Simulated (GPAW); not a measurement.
HgS:

```
CELL_PARAMETERS angstrom
3.84237 0.00000 0.00000
-1.92118 3.32759 0.00000
0.00000 0.00000 3.49178
ATOMIC_POSITIONS crystal
Hg 0.00000 0.00000 0.00000
S 0.33333 0.66667 0.50000
```

The cell was built by a generator and needn't be a form met in nature.

Program: GPAW 26.7.0. Alike in all runs: task band structure; no spin polarisation; cell as given; k mesh 8 × 8 × 8; cutoff (eV) 600; smearing fermi-dirac 0.05 eV.

Question: Order these runs on this cell by their pressure, lowest first.
A. level BLYP; potentials or basis PAW data sets generated in the run's folder for this functional, pw; eigensolver davidson
B. level PBEsol; potentials or basis PAW data sets generated in the run's folder for this functional, pw
C. level LDA; potentials or basis the program's PAW data sets (release 1.2.1) made for this functional, pw
D. level revPBE; potentials or basis the program's PAW data sets (release 1.2.1) made for this functional, pw

Answer: C (-5.9 GPa), B (-3.7 GPa), D (2.1 GPa), A (5.5 GPa).

Runs at the PBE level aren't shown here.

Wall times with 2 atoms in the input: LDA band structure, 59 s; revPBE band structure, 60 s; BLYP band structure, 64 s; PBEsol band structure, 66 s. They ran on one thread of Arm Neoverse V1. Each time covers all that its run computed. The hosts were shared, so the times are rough.
